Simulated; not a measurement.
# InGa3P4 (quasi-random alloy, started on the GaP lattice) (P1): band gap by G0W0 on LDA

How far does one-shot GW move the LDA gap of InGa3P4 (quasi-random alloy, started on the GaP lattice) (P1)?

Method: LDA, then G0W0 on it, plane waves, PAW.

## (1) The structure

The cell holds 32 atoms: 4 In, 12 Ga and 16 P. Its edges and angles: a = 9.523 Å, b = 9.517 Å, c = 9.526 Å, α = 109.5°, β = 109.5°, γ = 109.5°. It derives from GaP.

The structure was relaxed with LDA. The runs that relaxed it are not among those shown.

The logs state that the PAW files were generated under PBE.

## (2) The LDA band structure

Levels along a band path and on the mesh show where this functional puts the band edges.

This step: DFT, LDA, plane waves, PAW; PAW set soft_1.

The input, input.yaml:

```yaml
crystal:
  lattice:
    - [-5.4990106525, 5.497894163, -5.4972628459]
    - [5.493604961, 5.4927249869, 5.4974993613]
    - [5.5012315236, -5.4981306784, -5.4997202324]
  atoms:
    - { symbol: In, position: [0.0019458601, 0.0010485394, 0.0035794482] }
    - { symbol: Ga, position: [0.2507488864, 0.5020914531, 0.2534075112] }
    - { symbol: In, position: [0.4938946373, -0.0056831637, 0.4965860503] }
    - { symbol: In, position: [0.748077928, 0.5021559078, 0.7507287555] }
    - { symbol: Ga, position: [0.7481997899, 0.2526713718, 0.0104032086] }
    - { symbol: Ga, position: [-0.0016940216, 0.7480789034, 0.2546440661] }
    - { symbol: Ga, position: [0.2479048955, 0.2519141024, 0.4996798867] }
    - { symbol: Ga, position: [0.4941599439, 0.7480843229, 0.7497000094] }
    - { symbol: Ga, position: [0.5018625424, 0.5015065561, 0.0037831403] }
    - { symbol: Ga, position: [0.7483323934, -0.0025961675, 0.2462066757] }
    - { symbol: Ga, position: [0.0025737043, 0.5025314244, 0.4967742648] }
    - { symbol: Ga, position: [0.25320592, -0.0016667565, 0.7504794093] }
    - { symbol: Ga, position: [0.2568616695, 0.7521916396, -0.0003422695] }
    - { symbol: Ga, position: [0.5016300935, 0.2519430016, 0.2456523938] }
    - { symbol: Ga, position: [0.7470611316, 0.7431338398, 0.4904966196] }
    - { symbol: In, position: [0.0062866008, 0.2516439798, 0.7503198777] }
    - { symbol: P, position: [-0.0017302411, 0.2635245368, 0.013416691] }
    - { symbol: P, position: [0.2333720999, 0.735138717, 0.2334534135] }
    - { symbol: P, position: [0.4853396895, 0.2482116086, 0.4831495768] }
    - { symbol: P, position: [0.7353946339, 0.7533434159, 0.7351092095] }
    - { symbol: P, position: [0.7493612509, 0.5010228203, 0.0144281468] }
    - { symbol: P, position: [-0.0006991982, -0.00199532, 0.2632306577] }
    - { symbol: P, position: [0.2490575991, 0.501097549, 0.4998139382] }
    - { symbol: P, position: [0.5027561724, 0.0011205473, 0.764151043] }
    - { symbol: P, position: [0.5025745965, 0.7477614367, -0.0004418345] }
    - { symbol: P, position: [0.7521665876, 0.2509465958, 0.2568398712] }
    - { symbol: P, position: [0.0022505556, 0.7505775931, 0.5027353385] }
    - { symbol: P, position: [0.2684932262, 0.2506345293, 0.7521233903] }
    - { symbol: P, position: [0.2630512408, 0.0008513849, -0.000174277] }
    - { symbol: P, position: [0.495445328, 0.4973517572, 0.2461339153] }
    - { symbol: P, position: [0.7488676964, -0.0132224087, 0.486108397] }
    - { symbol: P, position: [0.0132467873, 0.5145862824, 0.7478234751] }
kpoints:
  mp_grid: { grid: [4, 4, 4] }
  band_path:
    path:
      - [[0.0, 0.0, 0.0], [0.5, 0.0, 0.0]]
      - [[0.0, 0.5, 0.0], [0.0, 0.0, 0.0], [0.0, 0.0, 0.5]]
      - [[0.5, 0.5, 0.5], [0.0, 0.0, 0.0]]
    npoints: 6
hamiltonian:
  xc: lda
  pseudopotentials: { kind: paw, paw: { folder: soft_1 }, xc_functional: pbe }
scf:
  occupations: { method: fermi_dirac, width: 0.02 }
  n_extra_bands: 14
output:
  eigenvalues: true
```

Started as:

```bash
dft run input.yaml --threads 32 --pin off --max-ram 82944MiB --backend cuda --events-out ev --progress --plain --runs-dir out --devices 1 --max-vram 78GiB
```

Numbers of over 12 decimals in the logs are rounded to 6 here.

Log:

```text
scf.n_extra_bands = 14 over 144 filled bands (N_el = 288.0): the run solves 158 bands
GPUs: using 1 of 1 available (devices: 1).
Engine: dft, aarch64-unknown-linux-gnu
Pseudopotentials: kind: paw
Pseudopotential: In, paw, valence charge 13, recommended cutoff 420 eV (normal), soft_1/In.paw
Pseudopotential: Ga, paw, valence charge 13, recommended cutoff 420 eV (normal), soft_1/Ga.paw
Pseudopotential: P, paw, valence charge 5, recommended cutoff 420 eV (normal), soft_1/P.paw
Functional definition: SPW92
  exchange = slater_x
  correlation = pw_c
concurrent solve slots: 18 of 32 are kept, ahead of what memory takes: no pass of the eigensolver takes more rounds on 18
device memory: the entry about to start is reckoned to put 25.2 GiB on a device that reports 157.9 GiB free (of which the cap on the GPU budget leaves the run 78.0 GiB)
GPU FFT provider: cuFFT
GPU libraries: cuBLAS 13.8.1, cuFFT 12.4.0, cuSOLVER 12.3.2
GPU matrix products: emulated (plane waves: as basis.precision tells), large ones in fixed point in workspaces of 1.00 GiB
Crystal: 32 atoms, lattice volume = 664.438 Å³
Basis set: ecut = 420 eV, 12887 PW (Γ)
Bands: 158, of which v1, the nominal top of the filled ones, is band 144 counted from 1 (143 counted from 0)
Symmetry: 1 space group operations
Space group: P1 (ITA 1), of the structure as read, at distance tolerance 8.7e-5 Å
k-points: 36 of 64 (time reversal used)
Non-local potential: In, projectors of the file, l = 0: 2, l = 1: 2, l = 2: 2, l = 3: 1
Non-local potential: Ga, projectors of the file, l = 0: 2, l = 1: 2, l = 2: 3, l = 3: 1
Non-local potential: P, projectors of the file, l = 0: 2, l = 1: 2, l = 2: 1
PAW form: soft (Blöchl's): semilocal exchange-correlation on the pseudo side does not see the compensation charge
PAW frozen core: In, regenerated for the run's functional, and the local potential with it (the file was generated under x = pbe(κ = 0.804, μ = 0.219515), c = pbe(β = 0.066725))
PAW frozen core: Ga, regenerated for the run's functional, and the local potential with it (the file was generated under x = pbe(κ = 0.804, μ = 0.219515), c = pbe(β = 0.066725))
PAW frozen core: P, regenerated for the run's functional, and the local potential with it (the file was generated under x = pbe(κ = 0.804, μ = 0.219515), c = pbe(β = 0.066725))
PAW one-centre angular grid: In, 590 points (default); XC on 64 Gauss nodes
PAW one-centre angular grid: Ga, 590 points (default); XC on 64 Gauss nodes
PAW one-centre angular grid: P, 110 points (default); XC on 64 Gauss nodes
Initial density: superposition of atomic densities (chi_scale 0.1, normalization cell, long waves kept (reshape's long-wave potential 0.03 eV rms))
Initial wavefunctions: pseudopotential atomic-orbital guess
GPU buffer pool allocated for 262144 grid points (all kernels)
GPU transforms: local potential and band sums: pruned to the plane-wave sphere, on 64×64×64
Functional: x = slater, c = lda
SCF iter   1: F=—  HF=-77942.610256 eV  |F-HF|=—  |Δ(HF+E_count)|=         —  Δρ=4.16e-2  dr2=1.12e1  ethr=3.10e-3  ⟨swp⟩=8.8  Hψ=26783  notcnv=0
preconditioner: auto → Resta (q_TF=auto, 2.373 Å⁻¹)  ε∞=4.7  [insulator: Δε(μ)=1.619 eV  Ē_g=12.741 eV  σ=0.020 eV  W_gap=1.00  n_scr=140 (ndim 8)  ℏωp=24.4 eV  f_vac=0.000  D(μ)=0.00/eV (n_scr^D=0)  ε∞_Penn≈4.7]
SCF iter   2: F=—  HF=-77940.024814 eV  |F-HF|=—  |Δ(HF+E_count)|=    2.59e0  Δρ=2.35e-2  dr2=3.05e0  ethr=3.10e-3  ⟨swp⟩=2.0  Hψ=8563  notcnv=0  defer=304
SCF iter   3: F=—  HF=-77939.377859 eV  |F-HF|=—  |Δ(HF+E_count)|=   6.47e-1  Δρ=5.10e-3  dr2=1.85e-1  ethr=1.06e-3  ⟨swp⟩=3.1  Hψ=10892  notcnv=0  defer=304
SCF iter   4: F=—  HF=-77939.234642 eV  |F-HF|=—  |Δ(HF+E_count)|=   1.43e-1  Δρ=2.22e-3  dr2=4.14e-2  ethr=6.41e-5  ⟨swp⟩=3.2  Hψ=10948  notcnv=0  defer=304
SCF iter   5: F=—  HF=-77939.224036 eV  |F-HF|=—  |Δ(HF+E_count)|=   1.06e-2  Δρ=8.16e-4  dr2=5.09e-3  ethr=1.44e-5  ⟨swp⟩=2.1  Hψ=10771  notcnv=0  defer=304
SCF iter   6: F=—  HF=-77939.223078 eV  |F-HF|=—  |Δ(HF+E_count)|=   9.58e-4  Δρ=2.48e-4  dr2=3.46e-4  ethr=1.77e-6  ⟨swp⟩=3.0  Hψ=10568  notcnv=0  defer=304
SCF iter   7: F=—  HF=-77939.223838 eV  |F-HF|=—  |Δ(HF+E_count)|=   7.60e-4  Δρ=3.53e-5  dr2=5.83e-6  ethr=1.20e-7  ⟨swp⟩=2.0  Hψ=8408  notcnv=0  defer=304
SCF iter   8: F=—  HF=-77939.224013 eV  |F-HF|=—  |Δ(HF+E_count)|=   1.75e-4  Δρ=1.20e-5  dr2=6.82e-7  ethr=2.03e-9  ⟨swp⟩=2.0  Hψ=10873  notcnv=0  defer=304
SCF iter   9: F=—  HF=-77939.224014 eV  |F-HF|=—  |Δ(HF+E_count)|=   9.90e-7  Δρ=8.09e-6  dr2=3.50e-7  ethr=3.47e-11  ⟨swp⟩=13.6  Hψ=24644  notcnv=0
SCF iter  10: F=-77939.224013 eV  HF=-77939.224013 eV  |F-HF|=5.10e-8  |Δ(HF+E_count)|=   2.57e-7  Δρ=2.42e-6  dr2=3.18e-8  ethr=3.47e-11  ⟨swp⟩=1.9  Hψ=16610  notcnv=0
SCF 1 converged in 10 iterations: F = -77939.224013 eV  dr2 = 3.18e-8
  greatest PAW one-centre occupation: 0.995 electrons in one spin orbital (limit 2), on the Ga atom at site 1 (counted from 0), in its partial waves of l = 2
device memory: the entry about to start is reckoned to put 27.6 GiB on a device that reports 157.9 GiB free (of which the cap on the GPU budget leaves the run 78.0 GiB)
NSCF: frozen V_eff on 27 k-points
SCF converged after 10 iterations
Free energy (F): -77939.224013 eV
Harris-Foulkes:  -77939.224013 eV  (|F-HF|=5.10e-8)
Internal energy: -77939.224013 eV  (E = F + TS)
E sigma→0 (E₀):  -77939.224013 eV
Fermi energy:    7.936257 eV
--- Per-component energies (eV) ---
  E_band       = -900.791950
  E_kinetic    = 3342.428823
  E_local      = -25311.358992  (includes V_loc(G=0)·N_el)
  E_nonlocal   = 767.911030
  E_hartree    = 14254.293189
  E_xc         = -2487.735816
  E_vxc        = -2029.888324  (∫ρ·V_xc dr)
  E_paw        = -47738.256733  (= ΣΔE_a)
  E_vpaw       = -6178.457245  (= ΣTr[D̂ρ^β])
  E_aug_tail   = -0.002453  (compensation charges beyond the density's cutoff)
  E_ewald      = -20790.260603
  E_core_change = 23.757540  (= ΣΔE_core)
  E_smearing   = -0.000000  (= −TS)
  E_closure    = -0.000000  (closes the sum)
  Σ components = -77939.224013   (vs F -77939.224013, Δ=0.00e0)
--- Band table (eV; the first three rows and the last of 36) ---
[... rows of the band table ...]
```

Elapsed: 9.1 s, on 1 × NVIDIA GB200 (shared by 2 runs) with 32 threads of Arm Neoverse V2, shared host; peak memory 1.4 GiB.

This step gave:

```
filled bands         : 144
gap                  : 1.314 eV
valence top at       : Γ
conduction bottom at : R
least direct gap     : 1.363 eV
```

Over mesh and path the gap is 1.314 eV, in a supercell, where edges may be folded.

Electronic bands along the path, in eV, zero at the top of the highest nominally filled band:

| point | band 141 | band 142 | band 143 | band 144 | band 145 | band 146 | band 147 | band 148 |
| --- | --- | --- | --- | --- | --- | --- | --- | --- |
| Γ | -1.03 | -0.05 | -0.03 | 0.00 | 1.36 | 1.39 | 1.41 | 1.43 |
| halfway | -1.02 | -0.70 | -0.40 | -0.09 | 1.63 | 1.68 | 1.73 | 2.06 |
| X | -1.28 | -1.13 | -0.37 | -0.25 | 1.87 | 2.09 | 2.31 | 2.46 |
| jump to Y | -1.29 | -1.02 | -0.37 | -0.25 | 1.86 | 2.07 | 2.33 | 2.38 |
| halfway | -0.96 | -0.70 | -0.42 | -0.09 | 1.61 | 1.71 | 1.74 | 2.05 |
| Γ | -1.03 | -0.05 | -0.03 | 0.00 | 1.36 | 1.39 | 1.41 | 1.43 |
| halfway | -1.05 | -0.70 | -0.39 | -0.09 | 1.63 | 1.68 | 1.72 | 2.05 |
| Z | -1.30 | -1.18 | -0.39 | -0.23 | 1.84 | 2.14 | 2.41 | 2.47 |
| jump to R | -1.06 | -1.05 | -1.00 | -0.89 | 1.31 | 1.37 | 1.46 | 1.56 |
| halfway | -0.69 | -0.63 | -0.57 | -0.48 | 1.75 | 1.81 | 1.88 | 1.97 |
| Γ | -1.03 | -0.05 | -0.03 | 0.00 | 1.36 | 1.39 | 1.41 | 1.43 |

The electronic bands as a text plot (rows in eV):

```
    2.4 |         ++                   +++
    2.2 |      +++  ++++            +++       ++++
    2.1 |    ++++ ++  +++         ++   +++++++++++     ++++
    1.9 |      ++ ++  ++            +  +++++++    +++++++++++++
    1.7 |   ++++++  +++++++     +++++++           +++++++++
    1.6 | +++++         +++++ ++++++          ++++         ++++
    1.4 |+++               +++++          ++++                 ++
    1.2 |
    1.1 |
    0.9 |
    0.8 |
    0.6 |
    0.4 |
    0.3 |
    0.1 |
   -0.1 |******         *************                      ******
   -0.2 | ***  ********* **** ****   *****                 ****
   -0.4 |    **  *****  *         ** *****             ****
   -0.5 |      **     ** **         *             *********
   -0.7 |   *****     ***       *****         *****************
   -0.9 |   *    *  **   **     **   **       ****         ****
   -1.0 |******     ****************      ****                 **
   -1.2 |      *****  **          ***  *******
   -1.4 |        *****               *****
         Γ        X|Y        Γ        Z|R                       Γ
```

## (3) The quasiparticle correction

G0W0 replaces the xc potential by a self-energy built once from the orbitals of the start. Levels are corrected in the window of bands that the input names, at points of the mesh.

This step: G0W0 on LDA, plane waves, PAW; PAW set soft_1.

Changes to input.yaml since step 2:

```diff
@@ -39,9 +39,3 @@
 kpoints:
-  mp_grid: { grid: [4, 4, 4] }
-  band_path:
-    path:
-      - [[0.0, 0.0, 0.0], [0.5, 0.0, 0.0]]
-      - [[0.0, 0.5, 0.0], [0.0, 0.0, 0.0], [0.0, 0.0, 0.5]]
-      - [[0.5, 0.5, 0.5], [0.0, 0.0, 0.0]]
-    npoints: 6
+  mp_grid: { grid: [2, 2, 2] }
 hamiltonian:
@@ -50,5 +44,8 @@
 scf:
-  occupations: { method: fermi_dirac, width: 0.02 }
-  n_extra_bands: 14
-output:
-  eigenvalues: true
+  occupations: { method: fixed }
+gw:
+  n_empty_bands: 2771
+  ecut_chi: 150.0
+  qp_bands: [v2, c2]
+  qp_kpoints: band_edges
+  screening: { model: contour_deformation }
```

Log:

```text
GPUs: using 1 of 1 available (devices: 1).
[...]
GPU FFT provider: cuFFT
GPU libraries: cuBLAS 13.8.1, cuFFT 12.4.0, cuSOLVER 12.3.2
[...]
Crystal: 32 atoms, lattice volume = 664.438 Å³
Basis set: ecut = 420 eV, 12887 PW (Γ)
Bands: 176, of which v1, the nominal top of the filled ones, is band 144 counted from 1 (143 counted from 0)
Symmetry: 1 space group operations
[...]
k-points: 8
[...]
GPU buffer pool allocated for 262144 grid points (all kernels)
[...]
SCF iter   1: F=—  HF=-77942.518306 eV  |F-HF|=—  |Δ(HF+E_count)|=         —  Δρ=4.12e-2  dr2=1.10e1  ethr=3.10e-3  ⟨swp⟩=6.0  Hψ=4887  notcnv=0  defer=229
[...]
SCF iter  10: F=-77939.148696 eV  HF=-77939.148696 eV  |F-HF|=7.55e-8  |Δ(HF+E_count)|=   2.30e-7  Δρ=2.68e-6  dr2=3.86e-8  ethr=3.47e-11  ⟨swp⟩=12.8  Hψ=8257  notcnv=0
SCF 1 converged in 10 iterations: F = -77939.148696 eV  dr2 = 3.86e-8
[...]
NSCF: frozen V_eff on 8 k-points
the band table was solved once the SCF had ended and its energy, with any forces and stress, was formed, with the checks that follow a solve (5528 applications of the Hamiltonian). They found nothing against the state; the energy, forces and stress were not computed again (output.eigenvalues in the input reference)
[...]
G₀W₀ screening: q 1/8
[... further progress lines ...]
SCF converged after 10 iterations
Free energy (F): -77939.148696 eV
[...]
Internal energy: -77939.148696 eV  (E = F + TS)
E sigma→0 (E₀):  -77939.148696 eV
Fermi energy:    7.278619 eV
[...]
--- Band table (eV; the first three rows and the last of 8) ---
[... rows of the band table ...]
--- G₀W₀: contour deformation, 7 samples at zero and on the imaginary axis and 1 off it, 8 q-points, 2771 empty bands' worth ---
  eigenvalues of the whole cell's RPA ε∞ on this k-mesh (on a slab, of 1 + 4πα/V) = 12.8566, 12.9275, 12.9936; static W/v taken at q = 0 is 0.077365
  gw.qp_kpoints: band_edges: 8 of 8 stored k-points solved, in 1 pass; an edge of the gap read off the rows below is read off those points alone
    ik  band        ε_KS         Σx   Σc(E_QP)       V_xc       Z   E_QP_lin       E_QP  E_QP is
     0   143      7.2466   -17.1298     1.0777   -15.6482  0.7576     6.8399     6.8426  root
     0   144      7.2786   -17.1319     1.0791   -15.6492  0.7574     6.8723     6.8750  root
     0   145      8.6401    -9.6445    -4.1290   -14.1892  0.7747     9.0588     9.0558  root
     0   146      8.6638    -7.6150    -3.8894   -11.7388  0.7830     8.8991     8.8982  root
     1   143      6.8887   -17.0112     1.1899   -15.4039  0.7564     6.4684     6.4714  root
     1   144      7.0486   -16.9825     1.1388   -15.4372  0.7565     6.6393     6.6421  root
     1   145      9.1204    -7.5831    -4.0275   -11.8874  0.7788     9.3985     9.3972  root
     1   146      9.4209    -7.6599    -4.0602   -11.9960  0.7793     9.6982     9.6968  root
     2   143      6.9051   -17.0023     1.1823   -15.4045  0.7564     6.4866     6.4895  root
     2   144      7.0280   -16.9869     1.1434   -15.4359  0.7566     6.6176     6.6204  root
     2   145      9.1357    -7.6140    -4.0306   -11.9226  0.7787     9.4152     9.4139  root
     2   146      9.3498    -7.6311    -4.0566   -11.9603  0.7794     9.6237     9.6224  root
     3   143      6.9095   -17.0044     1.1821   -15.4069  0.7564     6.4911     6.4941  root
     3   144      7.0277   -16.9886     1.1467   -15.4337  0.7565     6.6167     6.6195  root
     3   145      9.1513    -7.6034    -4.0306   -11.9124  0.7788     9.4310     9.4297  root
     3   146      9.3641    -7.6695    -4.0584   -12.0044  0.7791     9.6419     9.6406  root
     4   143      6.9127   -17.0090     1.1827   -15.4106  0.7564     6.4940     6.4970  root
     4   144      7.0250   -16.9860     1.1461   -15.4319  0.7565     6.6142     6.6170  root
     4   145      9.1473    -7.6324    -4.0328   -11.9443  0.7786     9.4278     9.4264  root
     4   146      9.3640    -7.6397    -4.0538   -11.9691  0.7793     9.6409     9.6396  root
     5   143      6.8406   -17.0240     1.2071   -15.3962  0.7563     6.4168     6.4198  root
     5   144      7.1243   -16.9645     1.1218   -15.4396  0.7565     6.7185     6.7212  root
     5   145      9.0401    -7.5552    -4.0172   -11.8489  0.7787     9.3179     9.3166  root
     5   146      9.4511    -7.8214    -4.0959   -12.2129  0.7776     9.7483     9.7468  root
     6   143      6.9571   -16.9970     1.1650   -15.4199  0.7565     6.5421     6.5450  root
     6   144      6.9622   -16.9982     1.1640   -15.4225  0.7565     6.5477     6.5505  root
     6   145      9.2691    -7.5718    -4.0380   -11.8790  0.7797     9.5395     9.5383  root
     6   146      9.2778    -7.5698    -4.0432   -11.8824  0.7797     9.5485     9.5472  root
     7   143      6.2731   -16.5340     1.4195   -14.6809  0.7525     5.8359     5.8395  root
     7   144      6.3866   -16.5036     1.3999   -14.6736  0.7526     5.9531     5.9566  root
     7   145      8.5911    -9.3309    -3.9962   -13.7295  0.7760     8.9962     8.9935  root
     7   146      8.6460    -9.2360    -4.0097   -13.6399  0.7761     9.0427     9.0402  root
```

Wall time 2.1 min (1 × NVIDIA GB200 (shared by 2 runs) with 32 threads); peak memory 16 GiB; 5.9 min of CPU time.

Numbers from this step:

```yaml
bands_summed: 2915
rpa_eps_infinity_on_this_mesh_eigenvalues: 12.86, 12.93, 12.99
plane_waves_in_the_screening_matrix: 2779
q_points_in_the_mesh: 8
g0w0_gap_over_the_corrected_points: 2.023 eV
k_of_the_valence_top: 0, 0, 0
k_of_the_conduction_bottom: 0, 0, 0
starting_gap_on_the_mesh: 1.312 eV
z_at_the_valence_top: 0.7574
z_at_the_conduction_bottom: 0.7830
least_direct_g0w0_gap_over_the_corrected_points: 2.023 eV
```

Over all 8 irreducible mesh points the G0W0 gap is 2.023 eV, in a supercell, where edges may be folded. The LDA gap of this run on the mesh is 1.312 eV. Other states bound it: the two that bound the G0W0 gap lie 1.385 eV apart in LDA, so state for state the correction is 2.023 − 1.385 = +0.638 eV, while gap against gap it is 2.023 − 1.312 = +0.711 eV. The start of this run differs from the step before in mesh (4×4×4 and 2×2×2).

Labels follow the order of the start: v1 is the top filled band, c1 the lowest empty one; levels that stay degenerate share a row, the window can cut a multiplet, doubted levels are not marked in this list, bands outside the window were not corrected, and the list may be a part of the corrected levels. The levels before and after the correction (eV, zero at the valence-band top of each column):

|  | conduction bottom | valence top |
| --- | --- | --- |
| Kohn-Sham | 1.31 | 0.00 |
| G0W0 | 2.02 | 0.00 |

```csv
,level,occupation,energy (eV)
Kohn-Sham,Γ v2,2,-0.032
Kohn-Sham,Γ v1,2,0.000
Kohn-Sham,Γ c1,0,1.361
Kohn-Sham,Γ c2,0,1.385
G0W0,Γ v2,2,-0.032
G0W0,Γ v1,2,0.000
G0W0,Γ c1,0,2.181
G0W0,Γ c2,0,2.023
```

The parts of the quasiparticle energy for the two states that bound the G0W0 gap, in eV on the run's own scale (QP = start + Σx + Σc − Vxc, with Σc at the quasiparticle energy):

| edge | k | band | start | Σx | Σc | Vxc | Z | QP |
| --- | --- | --- | --- | --- | --- | --- | --- | --- |
| valence top | Γ | 144 | 7.279 | −17.132 | 1.079 | −15.649 | 0.757 | 6.875 |
| conduction bottom | Γ | 146 | 8.664 | −7.615 | −3.889 | −11.739 | 0.783 | 8.898 |

[end of part 1 of 2]

[Paths, hosts, dates, memory and timing lines, banners, echoed tables and standing remarks are left out of the program output.]

[Logs are printed without paths, hosts, clocks, repeated set-up lines and the standing remarks that a program may print on its own settings, such as how far it seeks lower states.]

[Runs of the session that timed out or met a known fault of the program may be left out.]

[Cells called generated may have been cut or substituted from an entry of the Crystallography Open Database or the Materials Project.]

[Hosts, paths, dates, database ids (printed as entryN), source tags and the programs' standing remarks are cut or masked in the printed files.]

[Where an RPA ε∞ is given, it is that of the G0W0 mesh and is not shown converged in it. Names of k-points follow the symmetry that the program found, which can be lower than the space group named. Band edges on a path are those of the sampled points; other points can move an edge, and change direct to indirect where valleys lie close.]

[Hybrid gaps are those of their k-mesh and are not shown converged in it.]
